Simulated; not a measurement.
Computed with an electronic-structure code, DFT PBE, scalar-relativistic, plane waves, PAW. Settings: cutoff 420 eV, Γ-centred meshes spaced at most about 0.3 Å⁻¹, and about 0.25 Å⁻¹ or finer for metals (2π included), Gaussian smearing. No spin polarisation.

These are static total energies at zero pressure.

Two relaxed structures of Ti2TeAs2:

A.

```cif
data_structure
_symmetry_space_group_name_H-M 'P3m1'
_symmetry_Int_Tables_number 156
_cell_length_a 3.6654
_cell_length_b 3.6654
_cell_length_c 9.3262
_cell_angle_alpha 90.000
_cell_angle_beta 90.000
_cell_angle_gamma 120.000
_cell_volume 108.51
loop_
_atom_site_label
_atom_site_type_symbol
_atom_site_symmetry_multiplicity
_atom_site_Wyckoff_symbol
_atom_site_fract_x
_atom_site_fract_y
_atom_site_fract_z
_atom_site_occupancy
Ti1 Ti 1 c 0.66667 0.33333 0.64614 1
Ti2 Ti 1 b 0.33333 0.66667 0.97297 1
Te1 Te 1 a 0.00000 0.00000 0.44896 1
As1 As 1 a 0.00000 0.00000 0.80682 1
As2 As 1 c 0.66667 0.33333 0.12511 1
```

B.

```cif
data_structure
_symmetry_space_group_name_H-M 'I4/mmm'
_symmetry_Int_Tables_number 139
_cell_length_a 4.7544
_cell_length_b 4.7544
_cell_length_c 8.9388
_cell_angle_alpha 90.000
_cell_angle_beta 90.000
_cell_angle_gamma 90.000
_cell_volume 202.06
loop_
_atom_site_label
_atom_site_type_symbol
_atom_site_symmetry_multiplicity
_atom_site_Wyckoff_symbol
_atom_site_fract_x
_atom_site_fract_y
_atom_site_fract_z
_atom_site_occupancy
Ti1 Ti 4 d 0.00000 0.50000 0.25000 1
Te1 Te 2 a 0.00000 0.00000 0.00000 1
As1 As 4 e 0.50000 0.50000 0.14023 1
```

Question: Which is lower in energy, and by how much?

Answer: A is lower, by 53 meV/atom. A has space group P3m1 (No. 156), 21.7 Å³/atom and no gap on its mesh; B has space group I4/mmm (No. 139), 20.2 Å³/atom and no gap. Counting As or Te atoms around Ti (for each partner element, those within 1.25 times its shortest distance or 1.15 times the sum of covalent radii, where it is the nearest in units of that sum or under 1.3; a plus sign parts groups by distance over the sum of covalent radii), A has Ti 6 and B has Ti 4+4. B holds As–As pairs (shortest 2.51 Å); in A the shortest As–As distance is 3.65 Å. In A, around Ti on its first site lie 3 As at 2.59 Å and 3 Te at 2.80 Å; around Te lie 3 Ti at 2.80 Å, 1 As at 3.34 Å, 6 Te at 3.67 Å and 3 As at 3.69 Å; As on its first site is surrounded by 6 Ti at 2.59–2.62 Å and 1 Te at 3.34 Å; 2 more sites not described. In B, Ti has 4 As at 2.57 Å and 4 Te at 3.26 Å; around Te lie 2 As at 3.22 Å, 8 Ti at 3.26 Å and 8 As at 3.59 Å; As has 1 As at 2.51 Å, 4 Ti at 2.57 Å, 1 Te at 3.22 Å and 4 Te at 3.59 Å. Both come from invented guesses. The lowest form computed isn't among them: it has space group R3m (No. 160), 21.0 Å³/atom and lies 83 meV/atom below the best shown.

Weakly bound directions are ill-defined at this level, which has no dispersion term (P3m1), and this can change margins and order among such cells. These runs have no spin–orbit coupling, which can matter for Te. Cells relaxed within their symmetry can be saddle points. Some types were kept out of the candidates beforehand, so the set may lack a known form.
